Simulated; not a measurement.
Mg started on a Zn site next to Mg started on a Zn site in wurtzite ZnO, 96 atoms, charge 0

All numbers come from an electronic-structure code (PAW, plane waves, no spin–orbit coupling) at the single k point (¼, ¼, ¼) without its symmetry partners. The atoms were relaxed with PBEsol in a fixed cell; other functionals are single points on those atoms unless said otherwise. The valence top and gap of the host come from its small cell on a dense mesh, with the band extrema sought between the mesh points, lined up by the mean potential, PBEsol gap 0.70 eV, HSE06 gap 2.53 eV.

Relaxed structure:

```
CELL_PARAMETERS angstrom
9.68977 0.00000 0.00000
0.00000 11.18878 0.00000
0.00000 0.00000 10.42904
ATOMIC_POSITIONS crystal
Zn 0.16676 0.08252 0.24878
Zn 0.16671 0.08334 0.74934
Zn 0.00009 0.33365 0.24899
Zn 0.00027 0.33301 0.74897
Zn 0.49944 0.08255 0.24926
Zn 0.49982 0.08321 0.74887
Zn 0.33392 0.33351 0.75116
Zn 0.16615 0.58322 0.24899
Zn 0.16694 0.58330 0.74895
Zn 0.99994 0.83344 0.24907
Zn 0.00015 0.83316 0.74916
Zn 0.83342 0.08341 0.24926
Zn 0.83307 0.08329 0.74894
Zn 0.66774 0.33338 0.24953
Zn 0.66620 0.33347 0.75001
Zn 0.50068 0.58408 0.24925
Zn 0.50001 0.58310 0.75019
Zn 0.33333 0.83307 0.24931
Zn 0.33362 0.83329 0.74883
Zn 0.83349 0.58329 0.24962
Zn 0.83343 0.58307 0.74862
Zn 0.66709 0.83359 0.24932
Zn 0.66660 0.83298 0.74899
Zn 0.00009 0.16634 0.49916
Zn 0.99974 0.16642 0.99933
Zn 0.33246 0.16770 0.49933
Zn 0.33326 0.16536 0.99944
Zn 0.16774 0.41568 0.49949
Zn 0.16544 0.41704 0.99907
Zn 0.00039 0.66632 0.49902
Zn 0.99983 0.66670 0.99905
Zn 0.66708 0.16673 0.49878
Zn 0.66649 0.16620 0.99950
Zn 0.50097 0.41710 0.00079
Zn 0.33360 0.66695 0.49885
Zn 0.33325 0.66690 0.99921
Zn 0.16636 0.91669 0.49951
Zn 0.16661 0.91626 0.99903
Zn 0.83397 0.41581 0.49912
Zn 0.83345 0.41676 0.99892
Zn 0.66603 0.66711 0.49886
Zn 0.66719 0.66683 0.99934
Zn 0.49987 0.91711 0.49897
Zn 0.50004 0.91633 0.99920
Zn 0.83353 0.91644 0.49950
Zn 0.83320 0.91660 0.99891
Mg 0.33221 0.33267 0.24845
Mg 0.50012 0.41680 0.49990
O 0.00014 0.16670 0.18874
O 0.99997 0.16639 0.68850
O 0.33317 0.16618 0.18868
O 0.33325 0.16710 0.68909
O 0.16645 0.41679 0.18839
O 0.16725 0.41642 0.68918
O 0.99978 0.66675 0.18862
O 0.00015 0.66649 0.68848
O 0.66635 0.16655 0.18901
O 0.66653 0.16680 0.68862
O 0.49992 0.41654 0.19038
O 0.49998 0.41666 0.68905
O 0.33321 0.66648 0.18871
O 0.33366 0.66648 0.68859
O 0.16665 0.91612 0.18831
O 0.16672 0.91666 0.68875
O 0.83359 0.41682 0.18849
O 0.83326 0.41623 0.68880
O 0.66731 0.66699 0.18875
O 0.66660 0.66632 0.68851
O 0.50010 0.91622 0.18869
O 0.50021 0.91667 0.68848
O 0.83353 0.91692 0.18841
O 0.83346 0.91648 0.68883
O 0.16663 0.08313 0.43826
O 0.16634 0.08312 0.93869
O 0.00054 0.33308 0.43856
O 0.99969 0.33308 0.93841
O 0.49955 0.08388 0.43889
O 0.50001 0.08296 0.93850
O 0.33419 0.33360 0.43763
O 0.33355 0.33323 0.94083
O 0.16694 0.58280 0.43870
O 0.16665 0.58348 0.93853
O 0.99991 0.83294 0.43847
O 0.99992 0.83315 0.93848
O 0.83332 0.08301 0.43869
O 0.83318 0.08329 0.93848
O 0.66663 0.33341 0.43902
O 0.66665 0.33302 0.93938
O 0.49988 0.58323 0.43873
O 0.50019 0.58327 0.93954
O 0.33310 0.83356 0.43870
O 0.33338 0.83334 0.93830
O 0.83317 0.58305 0.43909
O 0.83342 0.58319 0.93827
O 0.66663 0.83369 0.43866
O 0.66664 0.83323 0.93847
```

Chemical potentials μ are those of reference phases of the elements at zero temperature by the same functional (the usual solids, diamond for C, grey Sn, and the molecules H2, N2, O2, F2, Cl2, Br2 and S8).

```csv
functional,E(defect) − E(host) − Σ nμ + q·E_VBM (eV),monopole (eV),alignment (eV),formation energy at E_F = VBM (eV),moment (μB),"wall time, shared host"
PBEsol,-4.80,0.00,0.00,-4.80,0 (no spin),6.4 s on NVIDIA GB300 (relaxation)
HSE06,-4.69,0.00,0.00,-4.69,0 (no spin),55 s on NVIDIA GB300
```

HSE06 one-electron levels near the gap (the ten most localised at most), from the host's valence top:

```
level (eV)  spin  filling  atoms sharing it  element of the atom with most weight
     -0.22  both     2.00              73.7                                spread
     -0.14  both     2.00              74.5                                spread
```

All elements are taken at their own reference at once; growth conditions shift these energies, within the limits that competing phases set.

One k point and a cell of this size can leave errors of several tenths of an eV in such numbers.
